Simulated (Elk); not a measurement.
**Band table of a virtual crystal with nuclear charges 23.79**

```
cell (Å)
  -1.4470 1.4470 1.4470
  1.4470 -1.4470 1.4470
  1.4470 1.4470 -1.4470
atom  nuclear charge  fractional position
  1  23.79  0.0000 0.0000 0.0000
```

The cell is a prototype at a set volume, not relaxed; it needn't be the stable phase.

Computed with Elk 11.2.3 (with local patches); functional PBEsol, scalar-relativistic. Settings: a Γ-centred 19×19×19 k mesh, Fermi–Dirac smearing of 0.054 eV, R·Kmax = 7.5, lmax = 8, sphere radii Z=23.79 2.25 bohr, no spin polarisation. Methods: all-electron APW+lo with Dirac cores.

Fractional nuclear charges stand for the mean of neighbouring elements (virtual-crystal approximation).

Spin polarisation is left out, though a magnetic state may lie lower. Elk's basis wasn't converged run by run.

Path points, in fractions of the reciprocal vectors: Γ (0.000, 0.000, 0.000), H (0.500, -0.500, 0.500), N (0.000, 0.000, 0.500), P (0.250, 0.250, 0.250). The distance column jumps between branches of the path. Levels in eV from the Fermi level; bands 5 to 10, counted from the lowest band of the run. The gap is zero.

```
# k(1/Å) point b5 b6 b7 b8 b9 b10
0.000 Γ -7.51 -0.55 -0.55 -0.55 1.43 1.43
0.217 - -7.29 -0.56 -0.56 -0.48 1.28 1.49
0.434 - -6.68 -0.56 -0.56 -0.26 0.85 1.66
0.651 - -5.75 -0.53 -0.53 0.07 0.19 1.89
0.868 - -4.65 -0.61 -0.38 -0.38 0.51 2.20
1.086 - -3.68 -1.46 -0.07 -0.07 1.01 2.74
1.303 - -3.16 -2.26 0.42 0.42 1.53 3.78
1.520 - -3.18 -2.95 1.08 1.08 2.03 5.43
1.737 - -3.49 -3.47 1.82 1.82 2.42 7.47
1.954 - -3.79 -3.79 2.49 2.49 2.68 9.49
2.171 H -3.90 -3.90 2.77 2.77 2.77 10.49
2.390 - -3.79 -3.78 2.38 2.47 2.79 10.02
2.610 - -3.50 -3.42 1.44 1.72 2.84 8.91
2.829 - -3.20 -2.83 0.37 0.94 2.91 7.51
3.048 - -3.18 -2.02 -0.62 0.61 3.00 6.00
3.268 - -3.53 -1.41 -1.02 0.85 3.08 4.46
3.487 - -3.90 -1.90 0.15 1.26 2.96 3.13
3.706 N -4.05 -2.07 1.23 1.46 1.78 3.15
3.926 - -4.06 -2.00 0.63 1.47 1.75 2.91
4.145 - -4.20 -1.81 -0.36 1.34 1.67 2.29
4.364 - -4.80 -1.52 -0.88 1.18 1.50 1.59
4.583 - -5.75 -1.18 -0.83 0.70 1.09 1.52
4.803 - -6.67 -0.86 -0.65 0.04 1.16 1.47
5.022 - -7.29 -0.64 -0.56 -0.40 1.34 1.44
5.241 Γ -7.51 -0.55 -0.55 -0.55 1.43 1.43
5.463 - -7.29 -0.61 -0.61 -0.37 1.39 1.39
5.684 - -6.65 -0.82 -0.82 0.15 1.33 1.33
5.905 - -5.69 -1.17 -1.17 1.00 1.33 1.33
6.126 - -4.54 -1.58 -1.58 1.42 1.42 2.12
6.347 - -3.35 -1.91 -1.91 1.55 1.55 3.49
6.569 - -2.38 -2.11 -2.11 1.68 1.68 5.08
6.790 - -2.15 -2.15 -1.85 1.79 1.79 6.94
7.011 - -2.05 -2.05 -1.84 1.85 1.85 9.11
7.122 P -1.97 -1.97 -1.97 1.85 1.85 10.22
7.232 - -2.16 -1.89 -1.89 1.85 1.85 9.74
7.453 - -2.50 -1.75 -1.75 1.78 1.78 9.01
7.675 - -2.58 -1.74 -1.74 1.72 1.72 8.67
7.896 - -2.25 -1.96 -1.96 1.72 1.72 8.69
8.117 - -2.41 -2.41 -1.46 1.88 1.88 9.00
8.338 - -2.95 -2.95 -0.29 2.14 2.14 9.46
8.559 - -3.45 -3.45 1.06 2.44 2.44 9.94
8.781 - -3.78 -3.78 2.27 2.68 2.68 10.33
9.002 H -3.90 -3.90 2.77 2.77 2.77 10.49
10.882 P -1.97 -1.97 -1.97 1.85 1.85 10.22
10.990 - -2.09 -2.03 -1.81 1.84 1.85 9.34
11.208 - -2.47 -2.22 -1.33 1.75 1.83 7.62
11.425 - -3.10 -2.21 -0.64 1.63 1.81 6.00
11.642 - -3.68 -2.14 0.21 1.53 1.80 4.52
11.859 - -4.01 -2.08 1.05 1.47 1.79 3.36
11.967 N -4.05 -2.07 1.23 1.46 1.78 3.15
```

Time and hardware: the Elk run behind this needed 34 s (wall time) on one thread of Arm Neoverse N1. Command: `OMP_NUM_THREADS=1 elk`. The host was shared with other jobs, which can slow a run.
